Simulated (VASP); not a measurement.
The system is PtS.

```
Pt S
1.0
     3.57233    0.00000    0.00000
    -1.78617    3.09373    0.00000
     0.00000    0.00000    5.88573
Pt S
2 2
Direct
  0.00000 0.00000 0.00000
  0.00000 0.00000 0.50000
  0.33333 0.66667 0.75000
  0.66667 0.33333 0.25000
```

The cell was built by a generator and needn't be a form met in nature.

| Quantity | Value |
| --- | --- |
| Program | VASP 6.6.1 |
| Task | relaxation of cell and atoms |
| Functional | PBE |
| Potentials or basis | VASP PAW PBE potentials, release 64 (Pt, S) |
| Cutoff | 600 eV |
| k mesh | 6 × 6 × 4 |
| Occupations | gaussian, width 0.1 eV |
| Spin | no spin polarisation |

At the start: pressure 4.4 GPa; volume 16.26 Å³/atom.

How do energy, volume and symmetry change on relaxing?

Over 10 steps the energy falls by 38.5 meV/atom and the volume is 16.85 Å³/atom (+3.6 %); space group P6_3/mmc (No. 194, to 0.05 Å).

The path:
```csv
step,energy change (eV),largest force (eV/Å),pressure (GPa),volume (Å³)
1,0.0000,0.0000,4.36,65.05
2,-0.0472,0.0000,-4.58,69.28
3,-0.0591,0.0000,-2.05,67.91
4,-0.1203,0.0000,-0.95,67.57
5,0.0419,0.0000,5.86,66.09
6,-0.1490,0.0000,-0.06,67.31
7,-0.1534,0.0000,0.66,67.13
8,-0.1535,0.0000,0.56,67.15
9,-0.1530,0.0000,-0.65,67.75
10,-0.1539,0.0000,0.06,67.40
```

Final structure:
```
Pt S
1.0
     3.74908    0.00000    0.00000
    -1.87454    3.24680    0.00000
     0.00000    0.00000    5.53675
Pt S
2 2
Cartesian
  0.0000 0.0000 0.0000
  0.0000 0.0000 2.7684
  0.0000 2.1645 4.1526
  1.8745 1.0823 1.3842
```

The PBE cell relaxation behind this (4 atoms in its input) took 5.1 min of wall time on one MPI rank of AMD EPYC 7R13 (Zen 3). Launch command: `mpirun -np 1 vasp_std > vasp.out`. The host was shared with other jobs, which can slow a run.
